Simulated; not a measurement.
Level of theory: DFT PBE, scalar-relativistic, plane waves, PAW. All cells share a 420 eV cutoff and Γ-centred k meshes spaced about 0.3 Å⁻¹ or finer (0.25 for metals, 2π included). No spin polarisation.

Relaxed structures of Zn₂B₃, with energies over the first row. Coordination counts B atoms around Zn (those within 1.25 times the shortest such distance or 1.15 times the sum of covalent radii; a plus sign parts nearer from farther groups; the shortest distance is added where it is long for a bond).

```csv
#,form,sites,V (Å³/atom),coordination,ΔE (meV/atom)
1,Immm,"Zn 4j; B 2a, 4h",10.8,Zn 6 from 2.5 Å,0
2,Pmmn,"Zn 4e; B 4f, 2b",11.5,Zn 1+4+2,166
```

A further structure, relaxed alike:

```cif
data_structure
_symmetry_space_group_name_H-M 'R-3m:H'
_symmetry_Int_Tables_number 166
_cell_length_a 3.4353
_cell_length_b 3.4353
_cell_length_c 16.1318
_cell_angle_alpha 90.000
_cell_angle_beta 90.000
_cell_angle_gamma 120.000
_cell_volume 164.87
loop_
_atom_site_label
_atom_site_type_symbol
_atom_site_symmetry_multiplicity
_atom_site_Wyckoff_symbol
_atom_site_fract_x
_atom_site_fract_y
_atom_site_fract_z
_atom_site_occupancy
Zn1 Zn 6 c 0.66667 0.33333 0.72245 1
B1 B 9 d 0.16667 0.33333 0.83333 1
```

Question: Place it among the others.

Answer: It falls between rows 1 and 2, 129 meV/atom above row 1, with space group R-3m (No. 166) and 11.0 Å³/atom. Counting B atoms around Zn, this cell and row 1 both have Zn 6 from 2.5 Å. This cell and row 1 both hold B–B nets. Around Zn lie 6 B at 2.48 Å and 3 Zn at 2.68 Å; around B lie 4 B at 1.72 Å and 4 Zn at 2.48 Å.

Even the lowest cell shown lies +0.28 eV/atom against the elements' standard structures at this level. With atoms moved at random, row 1 ended within 5 meV/atom of its own energy, in a cell of lower symmetry. Other cells relaxed within their symmetry can be saddle points. Some types were kept out of the candidates beforehand, so the set may lack a known form.

Wall time of the runs, where recorded: PBE cell relaxation (3 runs, 5 to 10 atoms), 50 s to 3.2 min each on one thread; PBE phonon run, 8.5 min on 3 threads. They ran on Arm Neoverse V1. Launch command of the longest: `dft run input.yaml --threads 3 --pin off --max-ram 7680MiB --backend cpu --events-out ev --progress --plain --runs-dir out`. This isn't a like-for-like benchmark. The hosts were shared, and the program was a development build.
